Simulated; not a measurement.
## BiF$_{3}$: reading a single point

```yaml
crystal:
  lattice:
    - [2.07122, 3.58746, 0.00000]
    - [-2.07122, 3.58746, 0.00000]
    - [0.00000, 0.00000, 7.34415]
  atoms:
    - { symbol: Bi, position: [0.33333, 0.33333, 0.25000] }
    - { symbol: Bi, position: [0.66667, 0.66667, 0.75000] }
    - { symbol: F, position: [0.00000, 0.00000, 0.25000] }
    - { symbol: F, position: [0.00000, 0.00000, 0.75000] }
    - { symbol: F, position: [0.33333, 0.33333, 0.57000] }
    - { symbol: F, position: [0.66667, 0.66667, 0.07000] }
    - { symbol: F, position: [0.33333, 0.33333, 0.93000] }
    - { symbol: F, position: [0.66667, 0.66667, 0.43000] }
```

Single point with r2SCAN, no spin polarisation. Cutoff 500 eV, PAW datasets, 7×7×4 Γ-centred k mesh, gaussian filling (width 0.0121 eV).

(1) Describe some of the short contacts.

(2) Metal or insulator? Give the gap.

(3) Which atom feels the largest force, and which way?

(4) How is the charge shared?

(5) What does the stress say?

Origin: a known structure type with other elements, at an estimated volume, so it need not be a known compound. Caveats: no spin-orbit coupling, which can shift this gap by tenths of an eV.

Answers

(1) Bi–F at 2.35 Å: least valence density 0.38 e/Å³ and ELF 0.15 there, a closed-shell (ionic or weak) contact. F–F at 2.60 Å: least valence density 0.11 e/Å³ and ELF 0.03 there, a closed-shell (ionic or weak) contact. These are pseudo-fields; inside the PAW spheres they differ from the all-electron ones.

(2) The gap is 5.58 eV, indirect (the least direct gap found is 5.61 eV).

(3) The largest is on F5 (and as large on other atoms): 0.40 eV/Å, components (0.00, 0.00, 0.40). It makes 180° with the line to a nearest neighbour, Bi1 at 2.35 Å, pointing away from it.

(4) Bader charges in e: Bi +2.31, F -0.77. In the mean Bi gives up most and F takes most.

(5) The pressure is -5.8 GPa (compression positive), so with the atoms held at these fractions the cell would first shrink. The principal stresses -7.6, -4.9, -4.9 GPa differ, so its shape would change too.

Run time: the run behind this (8 atoms in its input) needed 70 s of wall time on one thread (processor not recorded). The program was a development build.
